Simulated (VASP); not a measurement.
Here is a VASP 6.6.1 calculation.

The input INCAR:

```
SYSTEM = NiO
ALGO     = Normal         ! electronic algorithm
EDIFF    = 1E-6           ! SCF threshold, eV
ENCUT    = 520            ! plane-wave cutoff, eV
ISIF     = 2              ! what is computed and relaxed
ISMEAR   = 0              ! smearing method
ISPIN    = 2              ! spin polarisation
LASPH    = .TRUE.         ! aspherical terms in the spheres
LCHARG   = .FALSE.        ! write CHGCAR
LDAU     = .TRUE.         ! DFT+U
LDAUJ    = 0 0          
LDAUL    = 2 -1           ! shell
LDAUPRINT= 1            
LDAUTYPE = 2            
LDAUU    = 6 0            ! U, eV
LMAXMIX  = 4              ! l up to which the mixer works
LORBIT   = 11             ! projections on sites
LREAL    = .FALSE.        ! projectors in reciprocal space
LWAVE    = .FALSE.        ! write WAVECAR
MAGMOM   = 0.04 0         ! initial moments
NBANDS   = 19             ! bands
NELM     = 120            ! most SCF steps
PREC     = Accurate       ! precision mode
SIGMA    = 0.05           ! smearing width, eV
```

Contents of KPOINTS:

```
k-points
0
G
  7 7 7
  0 0 0
```

Contents of POSCAR:

```
NiO
1.0
    0.0000000000      2.2835484600      2.2835484600
    2.2835484600      0.0000000000      2.2835484600
    2.2835484600      2.2835484600      0.0000000000
Ni O
1 1
Direct
    0.0000000000      0.0000000000      0.0000000000
    0.2500000000      0.2500000000      0.2500000000
```

Potentials or basis: VASP PAW LDA potentials, release 64 (Ni, O).

Run with:

```bash
$ cat potpaw_LDA.64/Ni/POTCAR potpaw_LDA.64/O/POTCAR > POTCAR
$ mpirun -np 1 vasp_std > vasp.out
```

Problem. What does it give for the net moment?

Solution. 0.00 μB per cell.

Problem. Estimate the pressure.

Solution. -30.4 GPa.

Eigenvalues of the final occupation matrices:
```
    site  spin  trace               eigenvalues
site 1 d     1   4.28  0.79 0.79 0.79 0.95 0.95
site 1 d     2   4.28  0.79 0.79 0.79 0.95 0.95
```

Caveat: the pressure on the cell as given is tens of GPa. The state reached can hang on the start; a lower one may exist.

Run time: the LDA+U single point behind this (2 atoms in its input) took 8.5 s of wall time on one MPI rank of Intel Xeon 6975P-C (Granite Rapids). The host was shared, so the time is rough.
